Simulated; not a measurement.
## Sr2AlO: rattling a relaxed structure

It was reached by relaxing an invented guess, and it needn't be the stable form of this composition.

Computed with DFT PBE, scalar-relativistic, plane waves, PAW. Plane waves to 420 eV, a k mesh through Γ of 8×8×8 on the computed 8-atom cell and Gaussian smearing (0.10 eV); no spin polarisation.

The cell below (8 atoms, space group Cmcm (No. 63)) is relaxed within its symmetry.

```
Sr Al O
1.0
     1.96797  -11.65184    0.00000
     1.96797   11.65184    0.00000
     0.00000    0.00000    4.31564
Sr Al O
4 2 2
Direct
  0.09106 0.90894 0.25000
  0.30127 0.69873 0.25000
  0.90894 0.09106 0.75000
  0.69873 0.30127 0.75000
  0.53156 0.46844 0.75000
  0.46844 0.53156 0.25000
  0.19899 0.80101 0.25000
  0.80101 0.19899 0.75000
```

For the test it was strained at random (σ = 1.5 % a component), the atoms were moved at random (σ = 0.05 Å), and all was relaxed again on a coarse 6×6×6 mesh (in the run’s order of axes) with 0.20 eV smearing, with no symmetry imposed.

**Question.** Does it come back?

**Answer.** It doesn't return. The energy falls by 37 meV/atom on that mesh, the volume changes by 10.5 %, and the end has space group C2/m (No. 12) at a loose tolerance. Relaxed again on an 8×8×8 mesh with 0.10 eV smearing, the new structure lies 34 meV/atom below the first (mesh in the axes of the run's cell; the cell below is made exact in the group named). Space group C2/m (No. 12), monoclinic, a = 22.420 Å, b = 4.201 Å, c = 4.617 Å, β = 91.0°. Sr on its first site has 1 O at 2.45 Å, 6 Al at 3.36–3.45 Å, 2 Sr at 3.73 Å and 4 Sr at 4.20–4.22 Å; Sr on its second site has 3 O at 2.42–2.46 Å, 4 Sr at 3.54–3.73 Å, 1 Al at 3.72 Å, 2 O at 3.94 Å and 6 Sr at 4.20–4.33 Å; around Al lie 2 Al at 2.73–2.75 Å and 6 Sr at 3.36–3.45 Å; O has 4 Sr at 2.42–2.46 Å.

```
Sr Al O
1.0
    11.20976   -2.10052    0.00000
    11.20976    2.10052    0.00000
    -0.08431    0.00000    4.61634
Sr Al O
4 2 2
Direct
  0.91085 0.91085 0.24512
  0.69800 0.69800 0.17245
  0.08915 0.08915 0.75488
  0.30200 0.30200 0.82755
  0.46704 0.46704 0.74792
  0.53296 0.53296 0.25208
  0.80487 0.80487 0.10475
  0.19513 0.19513 0.89525
```

Wall-clock times with 8 atoms in the input, where recorded: PBE single point, 7.1 s; PBE cell relaxation (3 runs), 1.9 to 6 min each. They ran on one thread of AMD EPYC 9R45 (Zen 5). Launch command: `dft run input.yaml --threads 1 --pin off --max-ram 2560MiB --backend cpu --events-out ev --progress --plain --runs-dir out`. This isn't a like-for-like benchmark. The hosts were shared with other jobs. The program was a development build.
